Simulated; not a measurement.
Relaxed free-standing sheet of LuBi:

```
Lu Bi
1.0
     4.91774    0.00000    0.00000
    -2.45887    4.25889    0.00000
     0.00000    0.00000   28.00000
Lu Bi
1 1
Direct
  0.33333 0.66667 0.51292
  0.66667 0.33333 0.48708
```

Method: DFT PBE+D3(BJ), scalar-relativistic, plane waves, PAW. Plane waves to 420 eV, a k mesh through Γ of 6×6×1 on the computed 2-atom cell and Gaussian smearing (0.02 eV); no spin polarisation. The sheet is isolated along c (Coulomb cut-off).

| Property | Result |
| --- | --- |
| Band gap on the sampled k points | 1.14 eV |
| Least direct gap | 1.66 eV |
| Ionisation potential from the Kohn-Sham band edge | 3.81 eV (top face), 5.40 eV (bottom face) |
| Electron affinity from the Kohn-Sham band edge | 2.68 eV (top face), 4.26 eV (bottom face) |
| Bader charges (e) | Lu1 1.45, Bi2 -1.45 |

Spin-orbit coupling is left out, which matters for the bands of heavy elements. The sheet is a generated trial structure of the honeycomb type, which may not exist.

Timing: the PBE+D3(BJ) single point behind this (2 atoms in its input) took 40 s on 2 threads of Arm Neoverse V1, with a peak memory of 0.85 GiB. The host was shared with other jobs. The program was a development build.
